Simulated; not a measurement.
## Ta4H3 under compression: one row to predict

The structure comes from a proposed guess, relaxed at this level; another structure or a mixture of phases may lie lower.

Level of theory: DFT PBE, scalar-relativistic, plane waves, PAW. Plane waves to 420 eV, a 10×6×6 mesh through Γ for the 7-atom cell and 0.10 eV Gaussian smearing; no spin polarisation.

```cif
data_structure
_symmetry_space_group_name_H-M 'P222'
_symmetry_Int_Tables_number 16
_cell_length_a 3.4816
_cell_length_b 4.7879
_cell_length_c 4.8357
_cell_angle_alpha 90.000
_cell_angle_beta 90.000
_cell_angle_gamma 90.000
_cell_volume 80.61
loop_
_atom_site_label
_atom_site_type_symbol
_atom_site_symmetry_multiplicity
_atom_site_Wyckoff_symbol
_atom_site_fract_x
_atom_site_fract_y
_atom_site_fract_z
_atom_site_occupancy
Ta1 Ta 4 u 0.24671 0.24494 0.75589 1
H1 H 1 h 0.50000 0.50000 0.50000 1
H2 H 1 e 0.50000 0.50000 0.00000 1
H3 H 1 d 0.00000 0.00000 0.50000 1
```

The cell was set to several volumes, with shape and atoms relaxed at each where symmetry leaves them free. Pressure is positive in compression, and energies count from the lowest row. No row has a gap on its mesh.

| row | V (Å³/atom) | P (GPa) | ΔE (meV/atom) |
| --- | --- | --- | --- |
| 1 | 10.134 | 33.07 | 128.5 |
| 2 | 10.479 | 22.87 | 68.4 |
| 3 | 10.825 | ? | ? |
| 4 | 11.170 | 6.50 | 6.8 |
| 5 | 11.516 | 0.00 | 0.0 |
| 6 | 11.861 | -5.61 | 6.2 |
| 7 | 12.207 | -10.46 | 23.6 |
| 8 | 12.667 | -15.90 | 61.7 |

Question: Find B = −V·ΔP/ΔV from rows 4 and 6 and from rows 1 and 2, and from the two its slope B′ and its value B0 at zero pressure.

Answer: Rows 4 and 6 give −(11.170 + 11.861)/2 × (-5.61 − (6.50))/(11.861 − 11.170) = 201.8 GPa at a mean pressure of 0.44 GPa. Rows 1 and 2 give −(10.134 + 10.479)/2 × (22.87 − (33.07))/(10.479 − 10.134) = 304.7 GPa at a mean pressure of 27.97 GPa. So B′ = (304.7 − 201.8)/(27.97 − (0.44)) = 3.74 and B0 = 201.8 − 3.74 × (0.44) = 200.2 GPa. A third-order Birch–Murnaghan fit to all the energies gives B0 = 201.2 GPa and B′ = 4.0.

Question: Estimate the pressure and energy of row 3.

Answer: From row 5, V0 = 11.516 × (1 + (0.00)/200.2) = 11.516 Å³/atom. Murnaghan's form P = (B0/B′)·[(V0/V)^B′ − 1] gives (200.2/3.74) × [(11.516/10.825)^3.74 − 1] = 13.94 GPa; the computed pressure is 14.06 GPa, so the estimate is off by -0.12 GPa. The work of compression from row 4, with the mean of the two pressures, gives ΔE = 6.8 + (13.94 + 6.50)/2 × (11.170 − 10.825)/160.2 × 1000 = 28.8 meV/atom (1 eV/Å³ = 160.2 GPa); the computed value is 28.8 meV/atom.

These runs have no spin–orbit coupling, which can matter for Ta. The cell is a metal run without spin; a magnetic state may lie lower. All volumes keep the k mesh of the relaxed cell. A later test with randomly moved atoms came back to the same energy, though modes that don't fit the test's cell weren't probed.

Wall times with 7 atoms in the input, where recorded: PBE cell relaxation (2 runs), 13 to 95 s each; PBE fixed-volume relaxation (7 runs), 51 to 69 s each. They ran on one thread of Intel Xeon Platinum 8488C (Sapphire Rapids). Launch command: `dft run input.yaml --threads 1 --pin off --max-ram 2560MiB --backend cpu --events-out ev --progress --plain --runs-dir out`. Each time covers all that its run computed. The hosts were shared, so the times are rough. The program was a development build.
